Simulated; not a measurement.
An input:

```yaml
crystal:
  lattice:
    - [-1.7631219177, 1.7631219177, 1.7631219177]
    - [1.7631219177, -1.7631219177, 1.7631219177]
    - [1.7631219177, 1.7631219177, -1.7631219177]
  atoms:
    - { symbol: Ga, position: [0.0, 0.0, 0.0] }
hamiltonian:
  xc: blyp
  pseudopotentials:
    kind: paw
    paw:
      Ga: "pseudopotentials/Ga.paw"
basis:
  ecutwfc: 420
  fft_grid_basis: typed
kpoints:
  mp_grid: { grid: [21, 21, 21], shift: [0, 0, 0] }
magnetization:
  spin_polarized: false
scf:
  occupations: { method: fermi_dirac, width: 0.1 }
```

and its output:

```
Engine: dft, x86_64-unknown-linux-gnu
Pseudopotentials: kind: paw
Pseudopotential: Ga, paw, valence charge 13, recommended cutoff 420 eV (normal) 
Functional definition: BLYP
  parameter beta = 0.0042
  parameter a = 0.04918
  parameter b = 0.132
  parameter c = 0.2533
  parameter d = 0.349
  exchange = b88_x(beta = beta)
  correlation = lyp_c(a = a, b = b, c = c, d = d)
Crystal: 1 atoms, lattice volume = 21.923 Å³
Basis set: ecut = 420 eV, 429 PW (Γ), exchange–correlation on 48×48×48 points (8 copies of the dense FFT grid, shifted against one another)
Bands: 11, of which v1, the nominal top of the filled ones, is band 7 counted from 1 (6 counted from 0)
Symmetry: 48 space group operations
Space group: Im-3m (ITA 229), of the structure as read, at distance tolerance 2.8e-5 Å
k-points: 286 of 9261
Non-local potential: Ga, projectors of the file, l = 0: 2, l = 1: 2, l = 2: 3, l = 3: 1
PAW form: soft (Blöchl's): semilocal exchange-correlation on the pseudo side does not see the compensation charge
PAW frozen core: Ga, regenerated for the run's functional, and the local potential with it (the file was generated under x = pbe(κ = 0.804, μ = 0.2195149727645171), c = pbe(β = 0.06672455060314922))
PAW one-centre angular grid: Ga, 590 points (default); XC on 64 Gauss nodes
Initial density: superposition of atomic densities (neutral atoms: chi_scale 0, normalization atom), corrected by the library's trained network
Initial wavefunctions: pseudopotential atomic-orbital guess
Functional: x = b88, c = lyp
SCF iter   1: F=—  HF=-3792.778385 eV  |F-HF|=—  |Δ(HF+E_count)|=         —  Δρ=7.62e-3  dr2=8.03e-3  ethr=1.77e-3  ⟨swp⟩=5.0  Hψ=18572  notcnv=0
SCF iter   2: F=—  HF=-3792.777342 eV  |F-HF|=—  |Δ(HF+E_count)|=   1.04e-3  Δρ=3.93e-3  dr2=1.75e-3  ethr=6.18e-5  ⟨swp⟩=1.0  Hψ=5441  notcnv=0
SCF iter   3: F=—  HF=-3792.777464 eV  |F-HF|=—  |Δ(HF+E_count)|=   1.22e-4  Δρ=7.24e-4  dr2=6.99e-5  ethr=1.35e-5  ⟨swp⟩=2.4  Hψ=4803  notcnv=0  defer=2
SCF iter   4: F=—  HF=-3792.777377 eV  |F-HF|=—  |Δ(HF+E_count)|=   8.73e-5  Δρ=1.31e-4  dr2=1.95e-6  ethr=5.38e-7  ⟨swp⟩=2.0  Hψ=4943  notcnv=0
SCF iter   5: F=—  HF=-3792.777379 eV  |F-HF|=—  |Δ(HF+E_count)|=   2.44e-6  Δρ=4.52e-5  dr2=2.64e-7  ethr=1.50e-8  ⟨swp⟩=2.0  Hψ=3522  notcnv=0
SCF iter   6: F=-3792.777379 eV  HF=-3792.777379 eV  |F-HF|=2.27e-9  |Δ(HF+E_count)|=   8.63e-8  Δρ=4.03e-6  dr2=2.00e-9  ethr=7.69e-10  ⟨swp⟩=3.0  Hψ=7435  notcnv=0
SCF 1 converged in 6 iterations: F = -3792.777379 eV  dr2 = 2.00e-9
SCF converged after 6 iterations
Free energy (F): -3792.777379 eV
Harris-Foulkes:  -3792.777379 eV  (|F-HF|=2.27e-9)
Internal energy: -3792.762642 eV  (E = F + TS)
E sigma→0 (E₀):  -3792.770011 eV
Entropy (-TS):   -0.014737 eV (-14.737 meV/atom)
Fermi energy:    8.282834 eV
--- Per-component energies (eV) ---
  E_band       = -53.500175
  E_kinetic    = 114.165173
  E_local      = -1882.884534  (includes V_loc(G=0)·N_el)
  E_nonlocal   = 416.206661
  E_hartree    = 878.348511
  E_xc         = -68.279047
  E_vxc        = -56.308677  (∫ρ·V_xc dr)
  E_paw        = -1994.577029  (= ΣΔE_a)
  E_vpaw       = -401.373047  (= ΣTr[D̂ρ^β])
  E_aug_tail   = -0.000135  (compensation charges beyond the density's cutoff)
  E_ewald      = -1255.758378
  E_core_change = 0.016136  (= ΣΔE_core)
  E_smearing   = -0.014737  (= −TS)
  E_closure    = -0.000000  (closes the sum)
  Σ components = -3792.777379   (vs F -3792.777379, Δ=0.00e0)
```

Command:

```sh
dft run input.yaml --threads 2 --pin off --max-ram 5120MiB --backend cpu --events-out ev --progress --plain --runs-dir out
```

On 2 threads of Intel(R) Xeon(R) Platinum 8488C (Sapphire Rapids) (shared host) this took about 1.5 s of wall time and 2.6 s of CPU time.
